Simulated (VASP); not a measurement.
# BH₃, excitations by TDDFT: which settings are enough?

BH₃, molecule in box, 4 atoms in the cell. PBE0, TDDFT by the Casida equation; PAW potentials B, H (PBE set). VASP 6.6.1.

Wanted: first excitation within 0.05 eV.

Kernel: hybrid exchange.

POSCAR of the starting run:
```
BH3
1.0
   10.9000000000      0.0000000000      0.0000000000
    0.0000000000     10.9000000000      0.0000000000
    0.0000000000      0.0000000000     10.9000000000
B H
1 3
Direct
    0.5000022959      0.4999977067      0.4999954108
    0.5888371555      0.5364013791      0.5526467897
    0.4733876142      0.3938784360      0.5044082576
    0.4377729344      0.5697224782      0.4429495420
```

The series start from Conduction bands in the pairs: 36; Valence bands in the pairs: 3; Vacuum around the molecule (Å): 9; Plane-wave cutoff (eV): 320. Each series keeps the choices made before it, and each single choice may use up half of a tolerance. Times cover all steps of a run.

## Conduction bands in the pairs

| Conduction bands in the pairs | First excitation (eV) | Time (s) |
|---|---|---|
| 4 | 5.982 | 32 |
| 12 | 5.972 | 32 |
| 24 | 5.961 | 32 |
| 36 | 5.956 | 32 |
| 60 | 5.953 | 39 |
| 100 (reference) | 5.949 | 52 |

Chosen: 12, the loosest value from which every tighter one stays within half of the tolerance.

## Valence bands in the pairs

| Valence bands in the pairs | First excitation (eV) | Time (s) |
|---|---|---|
| 1 | 5.975 | 32 |
| 3 (reference) | 5.972 | 32 |

Chosen: 1.

## Vacuum around the molecule (Å)

| Vacuum around the molecule (Å) | First excitation (eV) |
|---|---|
| 6 | 5.965 |
| 9 | 5.975 |
| 12 (reference) | 5.963 |

Chosen: 6.

## Plane-wave cutoff (eV)

| Plane-wave cutoff (eV) | First excitation (eV) |
|---|---|
| 230 | 5.960 |
| 280 | 5.953 |
| 320 | 5.965 |
| 390 (reference) | 5.988 |

Chosen: 320.

## All choices together

| Input | First excitation (eV) |
|---|---|
| one pair of orbitals (naive) | 5.985 |
| chosen settings | 5.965 |
| reference settings throughout | 5.953 |

The tolerance is met.

## The input

INCAR.step1:
```
  PREC = Accurate
  ENCUT = 320
  ISMEAR = 0
  SIGMA = 0.02
  EDIFF = 1E-5
  LASPH = T
  LWAVE = T
  LCHARG = F
  NBANDS = 43
```

INCAR.step2:
```
  PREC = Accurate
  ENCUT = 320
  ISMEAR = 0
  SIGMA = 0.02
  EDIFF = 1E-7
  LASPH = T
  LWAVE = T
  LCHARG = F
  LOPTICS = T
  ALGO = Normal
  NBANDS = 43
  NEDOS = 2000
  CSHIFT = 0.1
  GGA = PE
  LHFCALC = T
  AEXX = 0.25
  ISTART = 1
  PRECFOCK = Fast
  HFRCUT = -1
```

INCAR.step3:
```
  PREC = Accurate
  ENCUT = 320
  ISMEAR = 0
  SIGMA = 0.02
  EDIFF = 1E-7
  LASPH = T
  LWAVE = F
  LCHARG = F
  ALGO = TDHF
  NBANDS = 44
  NBANDSO = 1
  NBANDSV = 12
  IBSE = 2
  NBSEEIG = 6
  LHARTREE = T
  LADDER = T
  LFXC = T
  ENCUTGW = 150
  GGA = PE
  LHFCALC = T
  AEXX = 0.25
  ISTART = 1
  PRECFOCK = Fast
  HFRCUT = -1
  ANTIRES = 0
  OMEGAMAX = 25
  CSHIFT = 0.15
  NOMEGA = 1000
```

KPOINTS:
```
k-points
0
Gamma
  1 1 1
```

POSCAR:
```
BH3
1.0
    7.9000000000      0.0000000000      0.0000000000
    0.0000000000      7.9000000000      0.0000000000
    0.0000000000      0.0000000000      7.9000000000
B H
1 3
Direct
    0.5000031677      0.4999968358      0.4999936680
    0.6225727842      0.5502246877      0.5726392415
    0.4632816449      0.3535791079      0.5060822794
    0.4141424032      0.5961993687      0.4212848111
```

Commands (each step's output is kept before the next begins):
```
cat potpaw_PBE.64/B/POTCAR potpaw_PBE.64/H/POTCAR > POTCAR
cp INCAR.step1 INCAR
mpirun -np 4 vasp_gam > vasp.out
cp INCAR.step2 INCAR
mpirun -np 4 vasp_gam > vasp.out
cp INCAR.step3 INCAR
mpirun -np 4 vasp_gam > vasp.out
```

The naive input happens to agree within the tolerance here, in 31 s.

The chosen input took VASP 6.6.1 12 s on 4 cores (Intel Xeon Platinum 8488C (Sapphire Rapids)), a shared host.
